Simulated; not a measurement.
All numbers below come from DFT PBE, scalar-relativistic, plane waves, PAW. All cells share a 420 eV cutoff and Γ-centred k meshes spaced about 0.3 Å⁻¹ or finer (0.25 for metals, 2π included). No spin polarisation.

Temperature and zero-point effects are left out.

Compare these two cells of MgSnO2, each relaxed at this level.

A.

```cif
data_structure
_symmetry_space_group_name_H-M 'P4mm'
_symmetry_Int_Tables_number 99
_cell_length_a 3.9001
_cell_length_b 3.9001
_cell_length_c 5.2765
_cell_angle_alpha 90.000
_cell_angle_beta 90.000
_cell_angle_gamma 90.000
_cell_volume 80.26
loop_
_atom_site_label
_atom_site_type_symbol
_atom_site_symmetry_multiplicity
_atom_site_Wyckoff_symbol
_atom_site_fract_x
_atom_site_fract_y
_atom_site_fract_z
_atom_site_occupancy
Mg1 Mg 1 b 0.50000 0.50000 0.90092 1
Sn1 Sn 1 a 0.00000 0.00000 0.19802 1
O1 O 2 c 0.00000 0.50000 0.99053 1
```

B.

```cif
data_structure
_symmetry_space_group_name_H-M 'C2/c'
_symmetry_Int_Tables_number 15
_cell_length_a 7.7500
_cell_length_b 7.6758
_cell_length_c 5.5763
_cell_angle_alpha 90.000
_cell_angle_beta 126.509
_cell_angle_gamma 90.000
_cell_volume 266.62
loop_
_atom_site_label
_atom_site_type_symbol
_atom_site_symmetry_multiplicity
_atom_site_Wyckoff_symbol
_atom_site_fract_x
_atom_site_fract_y
_atom_site_fract_z
_atom_site_occupancy
Mg1 Mg 4 e 0.00000 0.45714 0.25000 1
Sn1 Sn 4 e 0.00000 0.13833 0.75000 1
O1 O 8 f 0.12235 0.65372 0.56400 1
```

Question: Which would you expect to be lower, and how large is the difference?

Answer: B is lower, by 57 meV/atom. A has space group P4mm (No. 99), 20.1 Å³/atom and a gap of 1.71 eV on its mesh; B has space group C2/c (No. 15), 16.7 Å³/atom and a gap of 1.12 eV. Counting O atoms around Mg and Sn (those within 1.25 times the shortest such distance or 1.15 times the sum of covalent radii; a plus sign parts nearer from farther groups), A has Mg 4, Sn 4 and B has Mg 4, Sn 2+2. Both come from trial cells of a structure search, whose lowest cell (I4mm, 17.6 Å³/atom) lies 29 meV/atom below the lower of the two.

No dispersion correction is applied, so the spacing and binding between layers, chains or molecules are poorly described (P4mm), and this can change margins and order among such cells. Kohn–Sham gaps at this level usually fall short of measured ones. With atoms moved at random, A (by 86 meV/atom) fell into a lower structure. B had no clear such test and can be a saddle point. Some structure types and database cells were kept out of the candidates from the start, so a known form may be missing.

Time and hardware: 3 of the runs behind this (PBE cell relaxation; inputs of 4 to 8 atoms) took 26 s to 2.9 min of wall time each, on one thread of Intel Xeon at 2.7 GHz. Launch command: `dft run input.yaml --threads 1 --pin off --max-ram 2560MiB --backend cpu --events-out ev --progress --plain --runs-dir out`. The hosts were shared with other jobs. The program was a development build.
